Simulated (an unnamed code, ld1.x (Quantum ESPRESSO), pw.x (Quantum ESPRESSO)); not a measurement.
# From atom to crystal: ultrasoft potential for C

carbon (C), ultrasoft, made with ld1.x (Quantum ESPRESSO) 7.5 (LDA (PW92), scalar-relativistic). Core [He], reference 2s2 2p2. Waves: 2s (bound): rcut 1.30, rcutus 1.45 bohr; 2s channel at 0.1 Ry: rcut 1.30, rcutus 1.45 bohr; 2p (bound): rcut 2.45, rcutus 3.10 bohr; 2p channel at 4.55 Ry: rcut 2.45, rcutus 3.10 bohr; 3d channel at 0.2 Ry: rcut 2.60, rcutus 2.80 bohr; 3d channel at 2 Ry: rcut 2.60, rcutus 2.80 bohr. Local part: all-electron potential smoothed inside 1.95 bohr (lloc = -1). Core correction: none. Augmentation charge: PSQ, inside the norm-conserving radii.

Crystal test: bcc C in pw.x 7.5, no spin, 18³ k-points, Fermi–Dirac smearing 0.01 Ry, cutoffs 40/320 Ry. The reference is all-electron LAPW (unnamed code) with the same functional, mesh and smearing; V0 and B0 come from Birch–Murnaghan fits to the pressures at five volumes. Errors are pseudo minus all-electron; Δ is the rms difference of the E(V) curves that follow from these fits, minima aligned, over ±6 % about the mean V0. Mesh and smearing are coarse, so the numbers serve the comparison and aren't converged zero-temperature values; the lattice is a test structure that the element need not adopt.

| V (Å³/atom) | P all-electron (GPa) | P pseudo (GPa) |
| --- | --- | --- |
| 5.884 | 18.18 | 348.29 |
| 6.039 | 10.98 | 318.70 |
| 6.194 | 4.60 | 292.07 |
| 6.349 | -1.05 | 267.98 |
| 6.504 | -6.05 | 246.17 |

All-electron: a0 = 2.329 Å (V0 = 6.32 Å³/atom), B0 = 221.9 GPa.

Pseudopotential: converged, but broken (pressure over 100 GPa off). The pressure does not cross zero within the volumes sampled, so no fit is given. The largest radius (3.10 bohr) exceeds half the bond length (1.89 bohr), so the spheres overlap, which is one possible source of error among others. Atomic configuration tests: 1 of 9 tests not solved or not reliable. A pressure error of this size marks a broken potential; the numbers have no physical meaning.

Question: At the middle volume, how do free energy and pressure move when the wave cutoff is lowered (ecutrho held at 320 Ry)?

Answer:

| cutoff (Ry) | shift of F (meV/atom) | shift of P (GPa) |
| --- | --- | --- |
| 18 | +11.8 | -0.81 |
| 24 | +2.9 | -0.29 |
| 32 | +0.3 | -0.09 |

The run at the middle volume (195 k-points, 7 iterations) took about 5.8 s on one core of a shared host (Intel(R) Xeon(R) Platinum 8488C, 96 threads, 744 GiB, load 42).
